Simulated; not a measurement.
Theory: DFT PBE, scalar-relativistic, plane waves, PAW. All cells share a 420 eV cutoff and Γ-centred k meshes spaced at most about 0.3 Å⁻¹ (about 0.25 or finer for metals, 2π included). No spin polarisation.

Each guess is relaxed in cell and atoms at zero pressure, on a coarse mesh first where it starts far from rest and then on a converged one. The steps can't lower the symmetry of the start, but it can rise. Energies are static (0 K, no zero-point motion).

Two unrelaxed guesses for TeAs3F:

Guess 1.

```
Te As F
1.0
     4.43777    0.00000    0.00000
     0.00000    4.43777    0.00000
     0.00000    0.00000    5.30458
Te As F
1 3 1
Direct
  0.00000 0.00000 0.80600
  0.00000 0.50000 0.68937
  0.00000 0.00000 0.18866
  0.50000 0.00000 0.68937
  0.50000 0.50000 0.36288
```

Guess 2.

```
Te As F
1.0
     4.67081    0.00000    0.00000
     0.00000    4.67081    0.00000
     0.00000    0.00000    4.67081
Te As F
1 3 1
Direct
  0.50000 0.50000 0.50000
  0.50000 0.00000 0.00000
  0.00000 0.50000 0.00000
  0.00000 0.00000 0.50000
  0.00000 0.00000 0.00000
```

Question: Where do they end, and which end is lower?

Answer: Guess 1 ends lower, by 0.43 eV/atom. Guess 1: P4mm at 20.9 Å³/atom → P4mm at 27.9 Å³/atom; Guess 2: Pm-3m at 20.4 Å³/atom → Pm-3m (antiperovskite type) at 20.6 Å³/atom. Counting As or Te atoms around F (for each partner element, those within 1.25 times its shortest distance or 1.15 times the sum of covalent radii, where it is the nearest in units of that sum or under 1.3; the shortest distance is added where it exceeds 1.18 times the sum of covalent radii), the end of guess 1 has F 4 from 2.4 Å and the end of guess 2 has F 6 from 2.3 Å. End of guess 1. Conventional cell: a = 4.777 Å, c = 6.115 Å. Te is surrounded by 6 As at 2.96–3.15 Å and 4 F at 3.83 Å; around As on a site of symmetry 2mm lie 2 F at 2.39 Å, 2 As at 2.74 Å and 2 Te at 2.99 Å; F is surrounded by 4 As at 2.39 Å, 4 As at 3.64 Å and 4 Te at 3.83 Å; 1 more site not described. End of guess 2. Conventional cell: a = 4.689 Å. Around Te lie 12 As at 3.32 Å; As has 2 F at 2.34 Å, 4 Te at 3.32 Å and 8 As at 3.32 Å; around F lie 6 As at 2.34 Å.

Ends held by symmetry can be saddle points. These runs have no spin–orbit coupling, which can matter for Te.
